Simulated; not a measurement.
# Monolayer Hf2CO2 (M2XT2-hcp type, a generated structure): relaxation and tunnelling images

Aim: relax monolayer Hf2CO2 (M2XT2-hcp type, a generated structure), then simulate its STM images at several biases.

Computed with an electronic-structure code (DFT PBE+D3(BJ), scalar-relativistic, plane waves, PAW, unless a step's input says otherwise).

## Step 1: The structure to begin with

The structure is trigonal, space group P-3m1 (No. 164). Conventional cell: a = 3.316 Å, b = 3.316 Å, c = 25.114 Å, α = 90.00°, β = 90.00°, γ = 120.00°. Hf (site symmetry 3m) has 3 O at 2.27 Å and 3 C at 2.34 Å as nearest neighbours. C (site symmetry -3m) has 6 Hf at 2.34 Å as nearest neighbours. O (site symmetry 3m) is surrounded by 3 Hf at 2.27 Å.

Coordinates:

```cif
data_structure
_symmetry_space_group_name_H-M 'P-3m1'
_symmetry_Int_Tables_number 164
_cell_length_a 3.3157
_cell_length_b 3.3157
_cell_length_c 25.1139
_cell_angle_alpha 90.000
_cell_angle_beta 90.000
_cell_angle_gamma 120.000
_cell_volume 239.11
loop_
_atom_site_label
_atom_site_type_symbol
_atom_site_symmetry_multiplicity
_atom_site_Wyckoff_symbol
_atom_site_fract_x
_atom_site_fract_y
_atom_site_fract_z
_atom_site_occupancy
Hf1 Hf 2 d 0.33333 0.66667 0.55324 1
C1 C 1 b 0.00000 0.00000 0.50000 1
O1 O 2 c 0.00000 0.00000 0.60181 1
```

Free-standing sheet.

## Step 2: Relaxing the sheet and its cell in the plane

Contents of input.yaml:

```yaml
crystal:
  lattice:
    - [3.3157, 0.0, 0.0]
    - [-1.65785, 2.87148043, 0.0]
    - [0.0, 0.0, 25.1139249712]
  atoms:
    - { symbol: Hf, position: [0.33333333, 0.66666667, 0.553237905] }
    - { symbol: Hf, position: [0.66666667, 0.33333333, 0.446762095] }
    - { symbol: C, position: [0.0, 0.0, 0.5] }
    - { symbol: O, position: [0.0, 0.0, 0.6018145307] }
    - { symbol: O, position: [0.0, 0.0, 0.3981854693] }
basis:
  ecutwfc: 420.0
  fft_grid_basis: typed
kpoints:
  mp_grid: { grid: [12, 12, 1] }
hamiltonian:
  xc: pbe
  dispersion: d3bj
  pseudopotentials: { kind: paw }
scf:
  occupations: { method: gaussian, width: 0.05 }
output:
  forces: true
  eigenvalues: true
  stress: true
efield:
  axis: 3
  dipole_correction: true
  ramp_width: 0.04
relax:
  adjacent_minimum: "off"
  f_tol: 0.02
  max_steps: 60
  cell: { fix: [c, alpha, beta], stress_tol: 0.05 }
```

On the command line:

```sh
dft run input.yaml --threads 1 --pin off --max-ram 2211MiB --backend cpu --events-out ev --progress --plain --runs-dir out
```

Standard output (excerpt; [...] marks lines left out):

```text
Warning: RAYON_NUM_THREADS=1 ignored (pool sized by the plan → 1); use --threads N
[...]
Pseudopotentials: kind: paw
Pseudopotential: Hf, paw, valence charge 26, recommended cutoff 420 eV (normal), Hf.paw
Pseudopotential: C, paw, valence charge 4, recommended cutoff 420 eV (normal), C.paw
Pseudopotential: O, paw, valence charge 6, recommended cutoff 420 eV (normal), O.paw
Functional definition: PBE
[...]
Crystal: 5 atoms, lattice volume = 239.109 Å³
Basis set: ecut = 420 eV, 4775 PW (Γ), exchange–correlation on 48×48×360 points (8 copies of the dense FFT grid, shifted against one another)
Bands: 41, of which v1, the nominal top of the filled ones, is band 34 counted from 1 (33 counted from 0)
Symmetry: 6 space group operations
k-points: 19 of 144 (time reversal used)
[...]
SCF iter   1: F=—  HF=-32832.784911 eV  |F-HF|=—  |Δ(HF+E_count)|=         —  Δρ=6.19e-3  dr2=4.93e-2  ethr=1.77e-3  p=-0.000 e·Å  D=-3.03e-14 V/Å  ΔV_dip=0.00 eV  dr2_dipole=1.67e-6  V_vac-E_F(+/−)=7.53/7.53 eV  ⟨swp⟩=7.5  Hψ=3279  notcnv=0  defer=8
[...]
relax step   1: F+E_penalty+E_count = -32832.78260829 eV  Δ(F+E_penalty+E_count) = +0.000e0 eV  max|allowed force component| = 3.232e0 eV/Å  Δτ_max = 0.0000 Å  P = -4.336 GPa  Ω = 239.109 Å³  fix = [c, alpha, beta]  reactions: c -0.659 GPa  (10 SCF iters, dr2 threshold 1.00e-7 eV, accepted)
[...]
Levels:          The Fermi level and band energies are counted from a zero that moves with the ramp; work functions are not
[...]
--- Forces (eV/Å), atoms counted from 1 ---
  atom   1  Hf     0.00000000     0.00000000    -0.00041265
  atom   2  Hf    -0.00000000    -0.00000000     0.00045585
  atom   3  C      0.00000000     0.00000000    -0.00005524
  atom   4  O     -0.00000000     0.00000000    -0.00230346
  atom   5  O      0.00000000    -0.00000000     0.00231571
[...]
--- Stress (GPa, compression-positive) ---
       -0.021188       0.000000      -0.000000
        0.000000      -0.021188      -0.000000
       -0.000000      -0.000000      -0.012538
  P = ⅓ Tr σ = -0.0183 GPa (-0.183 kbar)
--- Band table (eV; the first three rows and the last of 19) ---
[...]
--- Relaxed structure (7 steps of the walk, 7 accepted, 2 SCFs on fresh bases) ---
  F+E_penalty+E_count = -32833.70636105 eV   max|allowed force component| = 2.316e-3 eV/Å   (the final SCF, on the basis selected at the relaxed cell)
  cell:  # Å, volume = 217.9520 Å³
    - [3.1656127395795197, 1.3717950263434235e-34, -9.23669977010731e-127]
    - [-1.5828063697897599, 2.741501051019516, 5.543969507144925e-128]
    - [-6.996102936382013e-126, -3.554327168299035e-126, 25.1139249712]
  atoms:
    - { symbol: Hf, position: [0.33333333333333326, 0.6666666666666665, 0.5580010201721372] }
    - { symbol: Hf, position: [0.6666666666666665, 0.33333333333333326, 0.44199894040267823] }
    - { symbol: C, position: [3.328096723121135e-34, 1.0373644255099733e-33, 0.5000000741883931] }
    - { symbol: O, position: [-6.476876529655027e-34, -3.0405509023568184e-34, 0.6014890025340822] }
    - { symbol: O, position: [-1.3216077304408612e-33, -2.2714703799959762e-33, 0.3985109627027093] }
```

It took 3.7 min on 1 thread of Arm Neoverse V1, shared host; peak memory 0.5 GiB.

Relaxation path:

```csv
step,energy from step 1 (eV/cell),largest force component (eV/Å)
1,0.0000,3.2319
2,-0.7734,1.8232
3,-0.8911,0.7333
4,-0.9169,0.3976
5,-0.9348,0.0212
6,-0.9350,0.0062
7,-0.9237,0.0046
8,-0.9239,0.0023
9,-0.9238,0.0023
```

Step 1 is the start. Steps 7, 9 each repeat the geometry before them on a plane-wave basis chosen anew, so the energy can jump there without any move.

|  | before | after | change |
| --- | --- | --- | --- |
| a (Å) | 3.316 | 3.166 | -4.5 % |
| b (Å) | 3.316 | 3.166 | -4.5 % |
| γ (°) | 120.00 | 120.00 | -0.0 % |
| thickness between outer atoms (Å) | 5.114 | 5.098 | -0.3 % |

A dipole layer in the vacuum cancels the field that periodic copies would set up if the slab's two faces differ.

Read from this run: gap on the mesh 0.62 eV (a mesh can miss band crossings, so it may be none).

## Step 3: The cell for the images

Clean surface before relaxation. Layers, bottom to top:

```tsv
plane	atoms per cell	height over the lowest (Å)
1	O	0.00
2	Hf	1.09
3	C	2.55
4	Hf	4.01
5	O	5.10
```

## Step 4: Relaxing the atoms

Contents of input.yaml:

```yaml
crystal:
  lattice:
    - [3.1656127396, 0.0, 0.0]
    - [-1.5828063698, 2.741501051, 0.0]
    - [0.0, 0.0, 25.0975752631]
  atoms:
    - { symbol: Hf, position: [0.3333333333, 0.6666666667, 0.5580388221] }
    - { symbol: Hf, position: [0.6666666667, 0.3333333333, 0.4419611733] }
    - { symbol: C, position: [0.0, 0.0, 0.5000000916] }
    - { symbol: O, position: [0.0, 0.0, 0.6015551345] }
    - { symbol: O, position: [0.0, 0.0, 0.3984448655] }
basis:
  ecutwfc: 420.0
  fft_grid_basis: typed
kpoints:
  mp_grid: { grid: [9, 9, 1] }
hamiltonian:
  xc: pbe
  dispersion: d3bj
  pseudopotentials: { kind: paw }
scf:
  occupations: { method: gaussian, width: 0.05 }
output:
  forces: true
  eigenvalues: true
efield:
  axis: 3
  dipole_correction: true
  ramp_width: 0.04
relax:
  adjacent_minimum: "off"
  f_tol: 0.04
  max_steps: 40
```

On the command line:

```sh
dft run input.yaml --threads 1 --pin off --max-ram 2211MiB --backend cpu --events-out ev --progress --plain --runs-dir out
```

Standard output (excerpt; [...] marks lines left out):

```text
Warning: RAYON_NUM_THREADS=1 ignored (pool sized by the plan → 1); use --threads N
[...]
[... 5 set-up lines as earlier in the session ...]
[...]
Crystal: 5 atoms, lattice volume = 217.810 Å³
Basis set: ecut = 420 eV, 4175 PW (Γ), exchange–correlation on 48×48×360 points (8 copies of the dense FFT grid, shifted against one another)
Bands: 41, of which v1, the nominal top of the filled ones, is band 34 counted from 1 (33 counted from 0)
[... 1 set-up line as earlier in the session ...]
k-points: 12 of 81 (time reversal used)
[...]
Work function:   Φ+ = 6.3904 eV   Φ− = 6.3923 eV
Levels:          The Fermi level and band energies are counted from a zero that moves with the ramp; work functions are not
[...]
--- Forces (eV/Å), atoms counted from 1 ---
  atom   1  Hf     0.00000000    -0.00000000    -0.00289454
  atom   2  Hf    -0.00000000     0.00000000     0.00317776
  atom   3  C      0.00000000     0.00000000    -0.00026211
  atom   4  O      0.00000000    -0.00000000    -0.00263349
  atom   5  O      0.00000000     0.00000000     0.00253139
[...]
--- Band table (eV; the first three rows and the last of 12) ---
[...]
--- Relaxed structure (2 steps of the walk, 2 accepted, 0 SCFs on fresh bases) ---
  F+E_penalty+E_count = -32833.70612295 eV   max|allowed force component| = 3.194e-3 eV/Å
  atoms:
    - { symbol: Hf, position: [0.3333333333333333, 0.6666666666666667, 0.5580388221] }
    - { symbol: Hf, position: [0.6666666666666667, 0.3333333333333333, 0.44196117329999995] }
    - { symbol: C, position: [0.0, 0.0, 0.5000000916] }
    - { symbol: O, position: [0.0, 0.0, 0.6015551345] }
    - { symbol: O, position: [0.0, 0.0, 0.39844486549999997] }
```

Wall time 24 s (1 thread of Arm Neoverse V1, shared host); peak memory 0.44 GiB.

Relaxation path:

| step | energy from step 1 (eV/cell) | largest force component (eV/Å) |
| --- | --- | --- |
| 1 | 0.0000 | 0.0042 |
| 2 | 0.0000 | 0.0032 |

Step 1 is the start.

This gives gap on the mesh 0.64 eV (a mesh can miss band crossings, so it may be none).

## Step 5: Densities by energy window

The windows are in eV from the zero of bias; a denser mesh resolves them.

Changes to input.yaml since step 4:

```diff
@@ -15,3 +15,3 @@
 kpoints:
-  mp_grid: { grid: [9, 9, 1] }
+  mp_grid: { grid: [39, 39, 1] }
 hamiltonian:
@@ -25,2 +25,16 @@
   eigenvalues: true
+  band_densities:
+    - { e_range: [-2.3, -1.5] }
+    - { e_range: [-1.5, -0.9] }
+    - { e_range: [-0.9, -0.55] }
+    - { e_range: [-0.55, 0.0] }
+    - { e_range: [0.0, 0.55] }
+    - { e_range: [0.55, 0.9] }
+    - { e_range: [0.9, 1.5] }
+    - { e_range: [1.5, 2.1] }
+  band_residual_tolerance: 1.0e-05
+  write_potential: true
+  elf: true
+  write_density: true
+  volumetric_format: npy
 efield:
@@ -29,5 +43,7 @@
   ramp_width: 0.04
-relax:
-  adjacent_minimum: "off"
-  f_tol: 0.04
-  max_steps: 40
+checkpoint:
+  read: start.run
+  write: ck
+  compress: false
+  write_wavefunctions: false
+  write_every: 100000
```

On the command line:

```sh
dft run input.yaml --threads 1 --pin off --max-ram 2211MiB --backend cpu --events-out ev --progress --plain --runs-dir out
```

Standard output (excerpt; [...] marks lines left out):

```text
Warning: RAYON_NUM_THREADS=1 ignored (pool sized by the plan → 1); use --threads N
[...]
[... 5 set-up lines as earlier in the session ...]
[...]
Crystal: 5 atoms, lattice volume = 217.810 Å³
Basis set: ecut = 420 eV, 4175 PW (Γ), exchange–correlation on 48×48×360 points (8 copies of the dense FFT grid, shifted against one another)
Bands: 41, of which v1, the nominal top of the filled ones, is band 34 counted from 1 (33 counted from 0)
[... 1 set-up line as earlier in the session ...]
k-points: 147 of 1521 (time reversal used)
[...]
Stability of the state it starts from, as read at its close in the unpolarized treatment: not read negative (Ritz values of 1 − χ₀K, real part plus size of imaginary part, from 1.2 to 6.2, by its mixing steps under the symmetry group of the SCF that read it)
[...]
WARN: The output density's exchange-correlation potential varies sharply where the density is thin. Do not read a vacuum level from v_tot or v_xc, or from such a field of the output density. On a cell that repeats whose density bears no net charge and no dipole along the vacuum's axis use [...]
--- Forces (eV/Å), atoms counted from 1 ---
  atom   1  Hf     0.00000000    -0.00000000    -0.00014846
  atom   2  Hf    -0.00000000     0.00000000    -0.00009725
  atom   3  C     -0.00000000    -0.00000000     0.00014417
  atom   4  O      0.00000000    -0.00000000    -0.00206795
  atom   5  O     -0.00000000     0.00000000     0.00222605
[...]
--- Band table (eV; the first three rows and the last of 147) ---
[...]
--- Band densities, each state counted as filled ---
  window                                       electrons  max residual (eV)  cut levels
  e_range: [-2.3, -1.5]                         0.891519             3.5e-9           0
  e_range: [-1.5, -0.9]                         1.230769             3.5e-9           0
  e_range: [-0.9, -0.55]                        0.708744             3.4e-9           0
  e_range: [-0.55, 0]                           1.357002             3.5e-9           0
  e_range: [0, 0.55]                            0.536489             3.2e-6           0
  e_range: [0.55, 0.9]                          0.773176             2.3e-6           0
  e_range: [0.9, 1.5]                           0.504931             3.5e-6           0
  e_range: [1.5, 2.1]                           1.109796             3.1e-6           0
```

It took 3.1 min on 1 thread of Arm Neoverse V1, shared host; peak memory 1 GiB.

This gives gap on the mesh 0.59 eV (a mesh can miss band crossings, so it may be none).

band_densities.tsv:

```
# window	n_electrons	max_residual_ev	n_cut_levels
# fermi_ev = 0.206715
# range_zeros_ev = 0.206715
# range_zeros_ev: from where a range's energies are measured, in spin up and in spin down where the run solves two channels
e_range_-2.3_-1.5	0.891519	3.456e-9	0
e_range_-1.5_-0.9	1.230769	3.458e-9	0
e_range_-0.9_-0.55	0.708744	3.437e-9	0
e_range_-0.55_0	1.357002	3.480e-9	0
e_range_0_0.55	0.536489	3.249e-6	0
e_range_0.55_0.9	0.773176	2.265e-6	0
e_range_0.9_1.5	0.504931	3.534e-6	0
e_range_1.5_2.1	1.109796	3.078e-6	0
```

## Step 6: STM images

Simulated STM (Tersoff–Hamann, s-wave tip, no tip–sample forces). Zero bias lies in the gap, 0.30 eV above the top filled level.

Images at several biases, each described by its contrast.

| bias | set point (e/Å³) | corrugation | brightest over |
| --- | --- | --- | --- |
| −2.30 V | 6.5 × 10⁻⁶ | 18 pm | top O atoms |
| −1.50 V | 6.3 × 10⁻⁶ | 18 pm | top O atoms |
| −0.90 V | 6.2 × 10⁻⁶ | 18 pm | top O atoms |
| −0.55 V | 5.0 × 10⁻⁶ | 16 pm | top O atoms |
| +0.55 V | 4.3 × 10⁻⁷ | 23 pm | top O atoms and hollow sites |
| +0.90 V | 7.1 × 10⁻⁷ | 15 pm | hollow sites and top O atoms |
| +1.50 V | 8.4 × 10⁻⁷ | 11 pm | hollow sites and top O atoms |
| +2.10 V | 1.2 × 10⁻⁶ | 10 pm | Hf atoms about 1.1 Å below slab's top atoms |

The slab has a gap of 0.59 eV on its k-mesh, so no current flows between −0.30 V and +0.29 V.

Constant-current image at a set point of 2.1 × 10⁻⁵ e/Å³, bias −0.55 V (filled states), over one surface cell. Columns run along a, rows up along b; exposed atoms at O (0.00, 0.00), Hf (0.33, 0.67).

Values in pm, 16 rows by 16 columns:
```
23.56 22.49 20.39 17.38 13.70  9.78  6.33  4.23  4.23  6.33  9.78 13.70 17.38 20.39 22.49 23.56
21.97 20.39 17.83 14.46 10.63  6.88  4.02  2.93  4.02  6.88 10.63 14.46 17.83 20.39 21.97 22.51
19.42 17.38 14.46 10.92  7.18  3.92  1.95  1.95  3.92  7.18 10.92 14.46 17.38 19.42 20.47 20.47
16.07 13.70 10.63  7.18  3.88  1.43  0.52  1.43  3.88  7.18 10.63 13.70 16.07 17.55 18.05 17.55
12.24  9.78  6.88  3.92  1.43  0.00  0.00  1.43  3.92  6.88  9.78 12.24 13.99 14.90 14.90 13.99
 8.49  6.33  4.02  1.95  0.52  0.00  0.52  1.95  4.02  6.33  8.49 10.23 11.34 11.73 11.34 10.23
 5.63  4.23  2.93  1.95  1.43  1.43  1.95  2.93  4.23  5.63  6.92  7.90  8.43  8.43  7.90  6.92
 4.54  4.23  4.02  3.92  3.88  3.92  4.02  4.23  4.54  4.93  5.31  5.60  5.70  5.60  5.31  4.93
 5.63  6.33  6.88  7.18  7.18  6.88  6.33  5.63  4.93  4.34  3.92  3.71  3.71  3.92  4.34  4.93
 8.49  9.78 10.63 10.92 10.63  9.78  8.49  6.92  5.31  3.92  2.98  2.65  2.98  3.92  5.31  6.92
12.24 13.70 14.46 14.46 13.70 12.24 10.23  7.90  5.60  3.71  2.65  2.65  3.71  5.60  7.90 10.23
16.07 17.38 17.83 17.38 16.07 13.99 11.34  8.43  5.70  3.71  2.98  3.71  5.70  8.43 11.34 13.99
19.42 20.39 20.39 19.42 17.55 14.90 11.73  8.43  5.60  3.92  3.92  5.60  8.43 11.73 14.90 17.55
21.97 22.49 21.97 20.47 18.05 14.90 11.34  7.90  5.31  4.34  5.31  7.90 11.34 14.90 18.05 20.47
23.56 23.56 22.51 20.47 17.55 13.99 10.23  6.92  4.93  4.93  6.92 10.23 13.99 17.55 20.47 22.51
24.09 23.56 21.97 19.42 16.07 12.24  8.49  5.63  4.54  5.63  8.49 12.24 16.07 19.42 21.97 23.56
```

The brightest spots lie over the top O atoms; the darkest points are over the Hf atoms about 1.1 Å below the slab's top atoms. The corrugation is 24 pm at a mean tip height of 3.0 Å.

Constant-current image at a set point of 9.1 × 10⁻⁶ e/Å³, bias +0.55 V (empty states), over one surface cell. Columns run along a, rows up along b; exposed atoms at O (0.00, 0.00), Hf (0.33, 0.67).

Ten even steps from ' ' (0.00 pm) to '@' (32.46 pm):
```
@@@@%%##**==--::::--==**##%%@@@@
@@%%##**==--::..::--==**##%%@@@@
%%##**==--..    ..--==**##%%%%%%
##**==--..      ..--==**####%%##
++==--..        ..--==++**####**
==--::          ::--==++******++
--::..        ..::--==++++++++==
--::::......::::--====++++++====
----------------======++++======
======================++========
++********++++++++++++++++++++++
##########****++++++==++++++****
%%%%%%%%####**++++====++++**####
@@@@@@%%%%##**++======++**##%%%%
@@@@@@%%##**++========++**##%%@@
@@@@@@%%##++==------==++##%%@@@@
```

The brightest spots lie over the top O atoms; the darkest points are over the Hf atoms about 1.1 Å below the slab's top atoms. The corrugation is 32 pm at a mean tip height of 2.5 Å.

## Step 7: More from the same densities

Decay of the current with height.

Near 4 Å the plane average falls as exp(−2.86 z/Å), a factor of 17 per ångström, which gives an apparent barrier of 7.8 eV (0.952 eV Å² times the slope squared). The vacuum level lies 6.40 eV above zero bias.

Shares of each window's states by atomic plane (%), top plane first:

```tsv
window (eV)	states	1 O	2 Hf	3 C	4 Hf	5 O
-2.3 to -1.5	0.89	9	12	58	12	9
-1.5 to -0.9	1.23	6	13	64	13	6
-0.9 to -0.55	0.71	19	14	35	14	19
-0.55 to +0	1.36	20	13	34	13	20
+0 to +0.55	0.54	14	26	19	26	14
+0.55 to +0.9	0.77	13	27	20	27	13
+0.9 to +1.5	0.50	11	30	18	30	11
+1.5 to +2.1	1.11	12	31	14	31	12
```

## Step 8: Results

| quantity | value |
| --- | --- |
| vacuum level over zero bias, top face | 6.40 eV |
| gap of the slab on its mesh | 0.59 eV |
| corrugation at −0.55 V, tip 3.0 Å up | 24 pm |
| corrugation at +0.55 V, tip 2.5 Å up | 32 pm |

At −0.55 V the brightest spots lie over the top O atoms; the darkest points are over the Hf atoms about 1.1 Å below the slab's top atoms. At +0.55 V the brightest spots lie over the top O atoms; the darkest points are over the Hf atoms about 1.1 Å below the slab's top atoms. The model has an s-wave tip and no tip-sample forces.

These are semilocal Kohn-Sham gaps, which aren't the measured quantity. Such gaps usually fall short of the measured ones. Spin-orbit coupling is left out, though the cell holds Hf; it can move the gap.
